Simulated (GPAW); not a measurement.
Crystal: CuO.

```xyz
2
Lattice="2.8363 0.0000 0.0000 -1.4182 2.4563 0.0000 0.0000 0.0000 2.7681" Properties=species:S:1:pos:R:3 pbc="T T T"
Cu    0.0000    0.0000    0.0000
O     1.4182    0.8188    1.3841
```

Measurements of this composition are mostly on another form, of space group No. 15.

```yaml
Program: GPAW 26.7.0
Task: relaxation of cell and atoms
Functional: PBE
Dispersion: D4
Potentials_or_basis: GPAW PAW data sets (gpaw-data 1.2.1)
Cutoff: 800 eV
Basis: pw
k_mesh: 8 × 8 × 7
Occupations: fermi-dirac, width 0.05 eV
Spin: no spin polarisation
```

At the start: pressure -3.4 GPa; volume 9.64 Å³/atom.

**Question.** Where does the relaxation end?

**Answer.** Over 26 steps the energy falls by 8.5 meV/atom and the volume is 9.52 Å³/atom (-1.3 %); space group P-6m2 (No. 187, to 0.05 Å).

The path:
| step | energy change (eV) | largest force (eV/Å) | pressure (GPa) | volume (Å³) |
| --- | --- | --- | --- | --- |
| 1 | 0.0000 | 0.0000 | -3.42 | 19.29 |
| 2 | -0.0030 | 0.0000 | -2.82 | 19.23 |
| 3 | -0.0076 | 0.0000 | -1.70 | 19.12 |
| 4 | -0.0118 | 0.0000 | -0.23 | 18.99 |
| 5 | -0.0139 | 0.0000 | 1.30 | 18.86 |
| 6 | -0.0140 | 0.0000 | 2.35 | 18.79 |
| 7 | -0.0142 | 0.0000 | 2.25 | 18.80 |
| 8 | -0.0145 | 0.0000 | 2.06 | 18.82 |
| 9 | -0.0150 | 0.0000 | 1.79 | 18.85 |
| 10 | -0.0156 | 0.0000 | 1.44 | 18.88 |
| 11 | -0.0160 | 0.0000 | 1.03 | 18.92 |
| 12 | -0.0165 | 0.0000 | 0.60 | 18.97 |
| 13 | -0.0169 | 0.0000 | 0.15 | 19.01 |
| 14 | -0.0172 | 0.0000 | -0.30 | 19.06 |
| 15 | -0.0172 | 0.0000 | -0.30 | 19.06 |
| 16 | -0.0171 | 0.0000 | -0.29 | 19.06 |
| 17 | -0.0171 | 0.0000 | -0.28 | 19.06 |
| 18 | -0.0171 | 0.0000 | -0.26 | 19.06 |
| 19 | -0.0171 | 0.0000 | -0.25 | 19.06 |
| 20 | -0.0171 | 0.0000 | -0.22 | 19.06 |
| 21 | -0.0171 | 0.0000 | -0.20 | 19.05 |
| 22 | -0.0171 | 0.0000 | -0.16 | 19.05 |
| 23 | -0.0171 | 0.0000 | -0.13 | 19.05 |
| 24 | -0.0171 | 0.0000 | -0.08 | 19.04 |
| 25 | -0.0171 | 0.0000 | -0.03 | 19.04 |
| 26 | -0.0171 | 0.0000 | 0.03 | 19.03 |

Final structure:
```yaml
crystal:
  lattice:
    - [2.86087, 0.00000, 0.00000]
    - [-1.43044, 2.47759, 0.00000]
    - [0.00000, 0.00000, 2.68549]
  atoms:
    - { symbol: Cu, position: [0.00000, 0.00000, 0.00000] }
    - { symbol: O, position: [0.66667, 0.33333, 0.50000] }
```

Caveat: with this Cu data set, volumes or pressures lay over 1.5 % or 2 GPa off other programs in two to four cells of ten; the real-space grid changes only in steps as the cell moves; an odd number of electrons without spin polarisation forces a metal; a magnetic or distorted state may lie lower; the run has no spin polarisation; pairwise dispersion overbinds metals, which lowers pressure and volume.

Cost: the PBE+D4 cell relaxation behind this (2 atoms in its input) took 9.5 min of wall time on one thread of Arm Neoverse V1. The host was shared with other jobs, which can slow a run.
